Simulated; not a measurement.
# CrB (Fm-3m): further runs, part 2 of 2

Earlier steps stand in the parts before.

### Step 3. Band structure, r2SCAN+U, collinear spin, ferromagnetic start

input.yaml reads:

```yaml
crystal:
  lattice:
    - [0.0, 2.07968, 2.07968]
    - [2.07968, 0.0, 2.07968]
    - [2.07968, 2.07968, 0.0]
  atoms:
    - { symbol: Cr, position: [0.5, 0.5, 0.5], spin: 3.0 }
    - { symbol: B, position: [0.0, 0.0, 0.0] }
hamiltonian:
  xc: r2scan
  pseudopotentials: { kind: paw }
  hubbard: { sites: [{ species: Cr, l: d, u_eff: 1.0 }] }
magnetization:
  spin_polarized: true
kpoints:
  mp_grid: { grid: [11, 11, 11] }
  band_path:
    path:
      - [[0.0, 0.0, 0.0], [0.5, 0.0, 0.5], [0.5, 0.25, 0.75], [0.375, 0.375, 0.75], [0.0, 0.0, 0.0], [0.5, 0.5, 0.5], [0.625, 0.25, 0.625], [0.5, 0.25, 0.75], [0.5, 0.5, 0.5], [0.375, 0.375, 0.75]]
      - [[0.625, 0.25, 0.625], [0.5, 0.0, 0.5]]
    npoints: 14
scf:
  occupations: { method: fermi_dirac, width: 0.05 }
  n_extra_bands: 6
output:
  forces: true
  stress: true
  eigenvalues: true
  fatbands: false
```

Potentials or basis: built-in PAW.

Launch:

```bash
dft run input.yaml --threads 2 --pin off --max-ram 5632MiB --backend cpu --events-out ev --progress --plain --runs-dir out
```

Log:

```text
Warning: RAYON_NUM_THREADS=2 ignored (pool sized by the plan → 2); use --threads N
Cr: projections on atomic orbitals take those of the free atom [Ne] 3s2 3p6 3d5 4s1, of charge +0.00 (hamiltonian.pseudopotentials.projection_atoms); the dataset's partial waves leave at most 7.0e-7 of an orbital's norm unspanned inside its sphere
B: projections on atomic orbitals take those of the free atom [He] 2s2 2p1, of charge +0.00 (hamiltonian.pseudopotentials.projection_atoms); the dataset's partial waves leave at most 3.0e-9 of an orbital's norm unspanned inside its sphere
scf.n_extra_bands = 6 over 9 filled bands (N_el = 17.0): the run solves 15 bands
Engine: dft, aarch64-unknown-linux-gnu
Pseudopotentials: kind: paw
Pseudopotential: Cr, paw, valence charge 14, recommended cutoff 500 eV (meta_gga), Cr.paw
Pseudopotential: B, paw, valence charge 3, recommended cutoff 500 eV (meta_gga), B.paw
Functional definition: r2SCAN
  parameter k0 = 0.174
  parameter k1 = 0.065
  parameter a1 = 4.9479
  exchange = r2scan_x(k0 = k0, k1 = k1, a1 = a1)
  correlation = r2scan_c
Crystal: 2 atoms, lattice volume = 17.990 Å³
Basis set: ecut = 500 eV, 459 PW (Γ), exchange–correlation on 96×96×96 points (64 copies of the dense FFT grid, shifted against one another)
Bands: 15, of which v1, the nominal top of the filled ones, is band 9 counted from 1 (8 counted from 0)
Symmetry: 48 space group operations
Space group: Fm-3m (ITA 225), of the structure as read, at distance tolerance 2.6e-5 Å
Magnetic group: BNS 225.116 (UNI 1618), of the structure as read, at distance tolerance 2.6e-5 Å
k-points: 56 of 1331
Non-local potential: Cr, projectors of the file, l = 0: 3, l = 1: 2, l = 2: 3, l = 3: 1
Non-local potential: B, projectors of the file, l = 0: 2, l = 1: 2, l = 2: 1
PAW form: soft (Blöchl's): semilocal exchange-correlation on the pseudo side does not see the compensation charge
PAW frozen core: Cr, regenerated for the run's functional (the file was generated under x = pbe(κ = 0.804, μ = 0.2195149727645171), c = pbe(β = 0.06672455060314922))
PAW frozen core: B, regenerated for the run's functional (the file was generated under x = pbe(κ = 0.804, μ = 0.2195149727645171), c = pbe(β = 0.06672455060314922))
PAW one-centre angular grid: Cr, 590 points (default); XC on 160 Gauss nodes
PAW one-centre angular grid: B, 302 points (default); XC on 160 Gauss nodes
Initial density: superposition of atomic densities (chi_scale 0.1, normalization cell)
Starting moments: Σ|m| = 3 μB on 1 of 2 sites
Initial wavefunctions: pseudopotential atomic-orbital guess
Functional: x = r2scan, c = r2scan; τ floored in thin density (d = 2e-4 eV/Å³)
SCF iter   1: F=—  HF=-3541.204123 eV  |F-HF|=—  |Δ(HF+E_count)|=         —  Δρ=3.16e-1 (↑3.16e-1 ↓1.03e-1)  dr2=2.39e1  dr2_τ=3.35e-1  dr2_m=4.05e0  M=0.935 μB ∫|m|=1.366 μB  β_m=0.30  ethr=3.10e-3  ⟨swp⟩=4.1  Hψ=7401  notcnv=0
preconditioner: auto → none  [metal: Δε(μ)=0.024 eV  Ē_g=12.591 eV  σ=0.050 eV  W_gap=0.12  n_scr=8 (ndim 8)  ℏωp=26.3 eV  f_vac=0.000  D(μ)=1.16/eV (n_scr^D=14)  sad-step TF]
[... 42 lines left out ...]
SCF iter   7: F=-3537.998243 eV  HF=-3537.982253 eV  |F-HF|=1.60e-2  |Δ(HF+E_count)|=   3.36e-2  Δρ=3.21e-3 (↑3.21e-3 ↓2.25e-3)  dr2=6.88e-4  dr2_τ=5.34e-5  dr2_m=7.08e-4  M=1.104 μB ∫|m|=1.628 μB  β_m=1.00  ethr=1.61e-5  ⟨swp⟩=2.0  Hψ=41386  notcnv=0  defer=1923  κ⁻¹=6.1e-2(r=3)
SCF iter   8: F=-3538.004124 eV  HF=-3537.999165 eV  |F-HF|=4.96e-3  |Δ(HF+E_count)|=   1.69e-2  Δρ=1.61e-3 (↑1.22e-3 ↓1.61e-3)  dr2=4.51e-4  dr2_τ=1.73e-5  dr2_m=1.19e-4  M=1.070 μB ∫|m|=1.540 μB  β_m=1.00  ethr=4.05e-6  ⟨swp⟩=2.0  Hψ=34246  notcnv=0  defer=1917  κ⁻¹=1.2e-2(r=4)
SCF iter   9: F=-3538.005856 eV  HF=-3538.005069 eV  |F-HF|=7.88e-4  |Δ(HF+E_count)|=   5.90e-3  Δρ=9.29e-4 (↑9.29e-4 ↓3.67e-4)  dr2=1.27e-4  dr2_τ=3.75e-6  dr2_m=3.07e-5  M=1.057 μB ∫|m|=1.487 μB  β_m=1.00  ethr=2.65e-6  ⟨swp⟩=2.0  Hψ=36884  notcnv=0  defer=1917  κ⁻¹=2.2e-3(r=5)
SCF iter  10: F=-3538.006015 eV  HF=-3538.005820 eV  |F-HF|=1.95e-4  |Δ(HF+E_count)|=   7.51e-4  Δρ=4.83e-4 (↑4.83e-4 ↓1.66e-4)  dr2=5.96e-5  dr2_τ=6.66e-7  dr2_m=5.73e-6  M=1.054 μB ∫|m|=1.474 μB  β_m=1.00  ethr=7.48e-7  ⟨swp⟩=2.0  Hψ=32602  notcnv=0  defer=1917  κ⁻¹=5.4e-4(r=6)
SCF iter  11: F=-3538.006063 eV  HF=-3538.006043 eV  |F-HF|=2.01e-5  |Δ(HF+E_count)|=   2.23e-4  Δρ=1.40e-4 (↑1.40e-4 ↓9.34e-5)  dr2=8.05e-6  dr2_τ=8.05e-8  dr2_m=1.66e-7  M=1.052 μB ∫|m|=1.465 μB  β_m=1.00  ethr=3.51e-7  ⟨swp⟩=2.0  Hψ=28912  notcnv=0  defer=1917  κ⁻¹=2.4e-5(r=7)
SCF iter  12: F=-3538.006066 eV  HF=-3538.006063 eV  |F-HF|=2.85e-6  |Δ(HF+E_count)|=   1.97e-5  Δρ=1.31e-4 (↑1.31e-4 ↓5.99e-5)  dr2=5.36e-6  dr2_τ=5.18e-8  dr2_m=2.69e-7  M=1.052 μB ∫|m|=1.464 μB  β_m=1.00  ethr=4.73e-8  ⟨swp⟩=2.5  Hψ=29446  notcnv=0  defer=1917  κ⁻¹=4.1e-6(r=8)
SCF iter  13: F=-3538.006068 eV  HF=-3538.006067 eV  |F-HF|=1.09e-7  |Δ(HF+E_count)|=   4.60e-6  Δρ=4.51e-5 (↑2.31e-5 ↓4.51e-5)  dr2=2.87e-7  dr2_τ=7.76e-9  dr2_m=7.40e-8  M=1.051 μB ∫|m|=1.462 μB  β_m=1.00  ethr=3.15e-8  ⟨swp⟩=2.0  Hψ=26395  notcnv=0  defer=1917  κ⁻¹=3.3e-6(r=8)
iter 14 did not close the SCF: its close was put off for a magnetic moment that had not settled (scf_convergence_deferred on its scf_iter line)
SCF iter  14: F=-3538.006068 eV  HF=-3538.006068 eV  |F-HF|=4.84e-8  |Δ(HF+E_count)|=   1.31e-7  Δρ=8.08e-6 (↑5.97e-6 ↓8.08e-6)  dr2=2.63e-9  dr2_τ=3.65e-10  dr2_m=6.29e-9  M=1.052 μB ∫|m|=1.463 μB  β_m=1.00  ethr=5.88e-10  ⟨swp⟩=8.6  Hψ=92855  notcnv=0  κ⁻¹=4.7e-6(r=8)
SCF iter  15: F=-3538.006068 eV  HF=-3538.006068 eV  |F-HF|=2.26e-8  |Δ(HF+E_count)|=   3.98e-8  Δρ=7.10e-6 (↑7.10e-6 ↓6.23e-6)  dr2=2.90e-8  dr2_τ=2.31e-10  dr2_m=2.27e-10  M=1.052 μB ∫|m|=1.462 μB  ethr=1.55e-11  ⟨swp⟩=1.4  Hψ=56887  notcnv=0
SCF 3 converged in 15 iterations: F = -3538.006068 eV  dr2 = 2.90e-8
this state was not tested for a lower state beside it, because the mixer in use, unlike msr1, does not test its closes by its own steps (another_mixer; see scf.mixing.algorithm and scf.lower_state_search)
NSCF: frozen V_eff on 142 k-points
SCF converged after 16 iterations
Magnetization: 1.0516 μB (9.0258 up, 7.9742 down)
Absolute magnetization: 1.4625 μB (∫|ρ↑−ρ↓|, with the PAW one-centre terms)
Spin contamination: 0.0564 ħ² per cell (⟨S²⟩ above its minimum at these occupations)
Per-site moments (μB) at R_I (Å): [(1.1165577640222906, 0.8578680000000002), (-0.1678769935848715, 0.8578680000000002)]
Free energy (F): -3538.006068 eV
Harris-Foulkes:  -3538.006068 eV  (|F-HF|=9.50e-9)
Internal energy: -3537.993957 eV  (E = F + TS)
E sigma→0 (E₀):  -3538.000012 eV
Entropy (-TS):   -0.012111 eV (-6.055 meV/atom)
Fermi energy:    16.371794 eV
--- Per-component energies (eV) ---
  E_band       = -175.238134
  E_kinetic    = 393.678321
  E_local      = -1390.356191  (includes V_loc(G=0)·N_el)
  E_nonlocal   = 92.022488
  E_hartree    = 604.610203
  E_xc         = -169.728864
  E_vxc        = -242.673710  (∫ρ·V_xc dr)
  E_hubbard    = 1.091532  (on-site DFT+U / exact-exchange correction)
  E_vhub       = -0.399820  (the Hubbard potential's part of the band-sum identity)
  E_paw        = -1283.615444  (= ΣΔE_a)
  E_vpaw       = -251.425992  (= ΣTr[D̂ρ^β])
  E_aug_tail   = 0.000224  (compensation charges beyond the density's cutoff)
  E_vtau       = 14.697019  (kinetic-family band-sum trace: ∫τ·v_τ [+ j·A + Jᵃ·Aᵃ] dr)
  E_ewald      = -1785.405456
  E_core_change = -0.290769  (= ΣΔE_core)
  E_smearing   = -0.012111  (= −TS)
  E_closure    = -0.000000  (closes the sum)
  Σ components = -3538.006068   (vs F -3538.006068, Δ=0.00e0)
--- Forces (eV/Å), atoms counted from 1 ---
  atom   1  Cr     0.00000000     0.00000000     0.00000000
  atom   2  B     -0.00000000     0.00000000    -0.00000000
  max |Σ_I F_I| component: 7.01e-29 eV/Å
--- Stress (GPa, compression-positive) ---
        4.665693      -0.000000       0.000000
        0.000000       4.665693       0.000000
       -0.000000      -0.000000       4.665693
  P = ⅓ Tr σ = 4.6657 GPa (46.657 kbar)
--- Band table (eV; the first three rows and the last of 112) ---
  k-point 0 ↑: bands = ["-58.9072", "-28.9377", "-28.9377", "-28.9377", "4.0668", "14.5250", "14.5250", "14.5250", "15.4130", "15.4130", "21.3821", "21.3821", "21.3821", "31.9675", "35.6418"]
  k-point 1 ↑: bands = ["-58.9045", "-28.9587", "-28.9402", "-28.9402", "4.2899", "14.2993", "14.5438", "14.5438", "15.1974", "15.1974", "21.1193", "21.8142", "21.8142", "31.5318", "35.6426"]
  k-point 2 ↑: bands = ["-58.8971", "-29.0146", "-28.9468", "-28.9468", "4.9397", "13.6671", "14.1635", "14.1635", "15.2125", "15.2125", "20.4551", "22.8323", "22.8323", "30.5053", "35.3171"]
  k-point 55 ↓: bands = ["-57.0789", "-27.3574", "-27.3430", "-27.2631", "9.0196", "12.5262", "12.5822", "13.7133", "19.0578", "19.0854", "19.6851", "20.9150", "21.6533", "31.7938", "33.0182"]
Occupation matrices written to <dir>
```

Wall time 2.5 min (2 threads of Arm Neoverse V1, shared host); peak memory 0.88 GiB.

What came out:

```
Free energy            : -3538.0061 eV
Pressure               : 4.7 GPa
Band gap on the k mesh : none (metal or under the smearing width)
Net moment             : 1.05 μB per cell
Absolute moment        : 1.46 μB per cell
Site moments           : Cr +1.12; B -0.17 μB
```

Levels at the corners of the path, in eV from the Fermi level:
Spin up:
```
point  band 6  band 7  band 8  band 9  band 10  band 11
    Γ   -1.85   -1.85   -1.85   -0.96    -0.96     5.01
    X   -4.21   -3.79   -0.12    0.46     0.46     1.43
    W   -4.28   -4.28   -3.23    0.46     1.47     1.47
    K   -4.65   -4.31   -2.33    0.17     0.58     1.50
    Γ   -1.85   -1.85   -1.85   -0.96    -0.96     5.01
    L   -6.69   -3.74   -3.74    0.05     0.05     2.07
    U   -4.65   -4.31   -2.33    0.17     0.58     1.50
    W   -4.28   -4.28   -3.23    0.46     1.47     1.47
    L   -6.69   -3.74   -3.74    0.05     0.05     2.07
    K   -4.65   -4.31   -2.33    0.17     0.58     1.50
    U   -4.65   -4.31   -2.33    0.17     0.58     1.50
    X   -4.21   -3.79   -0.12    0.46     0.46     1.43
```
Spin down:
| point | band 6 | band 7 | band 8 | band 9 | band 10 | band 11 |
| --- | --- | --- | --- | --- | --- | --- |
| Γ | 0.17 | 0.17 | 0.31 | 0.31 | 0.31 | 4.46 |
| X | -4.33 | -2.04 | 1.06 | 1.14 | 1.14 | 2.96 |
| W | -3.69 | -3.69 | -2.86 | 2.96 | 2.96 | 2.96 |
| K | -4.04 | -3.89 | -1.82 | 1.75 | 2.62 | 3.54 |
| Γ | 0.17 | 0.17 | 0.31 | 0.31 | 0.31 | 4.46 |
| L | -6.71 | -3.09 | -3.09 | 2.30 | 2.30 | 3.95 |
| U | -4.04 | -3.89 | -1.82 | 1.75 | 2.62 | 3.54 |
| W | -3.69 | -3.69 | -2.86 | 2.96 | 2.96 | 2.96 |
| L | -6.71 | -3.09 | -3.09 | 2.30 | 2.30 | 3.95 |
| K | -4.04 | -3.89 | -1.82 | 1.75 | 2.62 | 3.54 |
| U | -4.04 | -3.89 | -1.82 | 1.75 | 2.62 | 3.54 |
| X | -4.33 | -2.04 | 1.06 | 1.14 | 1.14 | 2.96 |

Eigenvalues of the final occupation matrices:
```tsv
site	spin	trace	eigenvalues
site 1	1	3.26	0.62 0.62 0.62 0.70 0.70
site 1	2	1.90	0.25 0.25 0.25 0.57 0.57
```

Caveat: the magnetic or orbital state may not be the lowest; a cell with one magnetic atom can't hold antiferromagnetic order, which such compounds often take; the PAW data sets come from PBE, with cores solved anew for the run's functional, which leaves a small shift of forces and pressure; the U is typed as a test and isn't derived for this compound. The state reached can hang on the start; a lower one may exist.

### Step 4. Band structure, r2SCAN+U, collinear spin, ferromagnetic start

input.yaml, as its differences from that of step 3:

```diff
@@ -11,3 +11,3 @@
   pseudopotentials: { kind: paw }
-  hubbard: { sites: [{ species: Cr, l: d, u_eff: 1.0 }] }
+  hubbard: { sites: [{ species: Cr, l: d, u_eff: 3.0 }] }
 magnetization:
```

Launch:

```bash
dft run input.yaml --threads 2 --pin off --max-ram 5632MiB --backend cpu --events-out ev --progress --plain --runs-dir out
```

Run time: 87 s. Hardware: 2 threads of Arm Neoverse V1, shared host; peak memory 0.94 GiB.

The run converged, but a check on its numbers failed (symmetry, net force, bounds or a known fault of this set-up), so they aren't taken as properties of the crystal.

Caveat: the magnetic or orbital state may not be the lowest; the result breaks the symmetry of the cell; a cell with one magnetic atom can't hold antiferromagnetic order, which such compounds often take; the PAW data sets come from PBE, with cores solved anew for the run's functional, which leaves a small shift of forces and pressure; the U is typed as a test and isn't derived for this compound.
